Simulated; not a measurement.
## Structure search for La3AsPt2

Level of theory: DFT PBE, scalar-relativistic, plane waves, PAW. All cells share a 420 eV cutoff and Γ-centred k meshes spaced at most about 0.3 Å⁻¹ (about 0.25 or finer for metals, 2π included). No spin polarisation.

The zero of energy is the elements' standard structures at the same level; no fitted shifts are applied.

Temperature and zero-point effects are left out. Larger cells and other orderings weren't all tried, so the list isn't exhaustive. These runs have no spin–orbit coupling, which can matter for Pt. The reference form of As is held partly by dispersion forces, which this level lacks.

Invented guesses were relaxed alike, and ends that match in structure were merged. ΔE counts from the first row. Coordination counts La or Pt atoms around As (for each partner element, those within 1.25 times its shortest distance or 1.15 times the sum of covalent radii, where it is the nearest in units of that sum or under 1.3; a plus sign parts groups by distance over the sum of covalent radii; the shortest distance is added where it exceeds 1.18 times the sum of covalent radii). The ends were matched against large subsets of the Crystallography Open Database and the Materials Project, so a missing match doesn't prove that a structure is unreported.

```json
{"#": "1", "reached from": "random cell", "type and space group": "I4/mmm (No. 139)", "atoms": "6", "Å³/atom": "31.2", "coordination": "As 2+12", "ΔE (meV/atom)": "0", "gap on mesh (eV)": "0.00", "in databases": "no match"}
{"#": "2", "reached from": "CeB2Ru3 type (P6/mmm)", "type and space group": "P6/mmm (No. 191)", "atoms": "6", "Å³/atom": "32.3", "coordination": "As 12 from 4.3 Å", "ΔE (meV/atom)": "137", "gap on mesh (eV)": "0.00", "in databases": "no match"}
{"#": "3", "reached from": "Gd2CoNi3 type (P-6m2)", "type and space group": "P-6m2 (No. 187)", "atoms": "6", "Å³/atom": "24.0", "coordination": "As 5", "ΔE (meV/atom)": "232", "gap on mesh (eV)": "0.00", "in databases": "no match"}
{"#": "4", "reached from": "random cell", "type and space group": "P4/mmm (No. 123)", "atoms": "6", "Å³/atom": "28.4", "coordination": "As 2+4", "ΔE (meV/atom)": "519", "gap on mesh (eV)": "0.00", "in databases": "no match"}
```

The lowest: Space group I4/mmm (No. 139), tetragonal, a = 5.752 Å, c = 11.315 Å. Around La on a site of symmetry -4m2 lie 4 Pt at 2.88 Å, 4 As at 4.03 Å and 8 La at 4.03–4.07 Å; La on a site of symmetry 4/mmm has 2 Pt at 3.02 Å and 8 La at 4.03 Å; As is surrounded by 2 Pt at 2.64 Å and 12 La at 4.03–4.07 Å; Pt is surrounded by 1 As at 2.64 Å and 5 La at 2.88–3.02 Å. Its energy over the elements is −0.70 eV/atom. Whether it is stable depends on the other phases of the system, which aren't compared here. An observed structure of this formula, if there is one, may be missing.

Space group I4/mmm (No. 139). a = 5.752 Å, b = 5.752 Å, c = 11.315 Å, α = 90.00°, β = 90.00°, γ = 90.00°
```
atom  site  symmetry       x       y       z
  La    4d      -4m2  0.0000  0.5000  0.2500
  La    2a     4/mmm  0.0000  0.0000  0.0000
  As    2b     4/mmm  0.5000  0.5000  0.0000
  Pt    4e       4mm  0.5000  0.5000  0.2332
```

The second: Space group P6/mmm (No. 191), hexagonal, a = 7.550 Å, c = 3.920 Å. Around La lie 4 Pt at 2.93 Å, 6 La at 3.78–3.92 Å and 4 As at 4.25 Å; As has 2 As at 3.92 Å, 12 La at 4.25 Å and 6 Pt at 4.36 Å; around Pt lie 6 La at 2.93 Å, 2 Pt at 3.92 Å, 3 As at 4.36 Å and 3 Pt at 4.36 Å. The shortest distance is 2.64 Å (As–Pt) in the first and 2.93 Å (La–Pt) in the second. Cells relaxed within their symmetry can be saddle points.

```cif
data_structure
_symmetry_space_group_name_H-M 'P 1'
_symmetry_Int_Tables_number 1
_cell_length_a 7.5503
_cell_length_b 7.5503
_cell_length_c 3.9202
_cell_angle_alpha 90.000
_cell_angle_beta 90.000
_cell_angle_gamma 120.000
_cell_volume 193.54
loop_
_atom_site_label
_atom_site_type_symbol
_atom_site_fract_x
_atom_site_fract_y
_atom_site_fract_z
_atom_site_occupancy
La1 La 0.50000 0.00000 0.50000 1
La2 La 0.50000 0.50000 0.50000 1
La3 La 0.00000 0.50000 0.50000 1
As1 As 0.00000 0.00000 0.00000 1
Pt1 Pt 0.33333 0.66667 0.00000 1
Pt2 Pt 0.66667 0.33333 0.00000 1
```

Some candidate types were left out of the draw beforehand, so a known form may be missing.
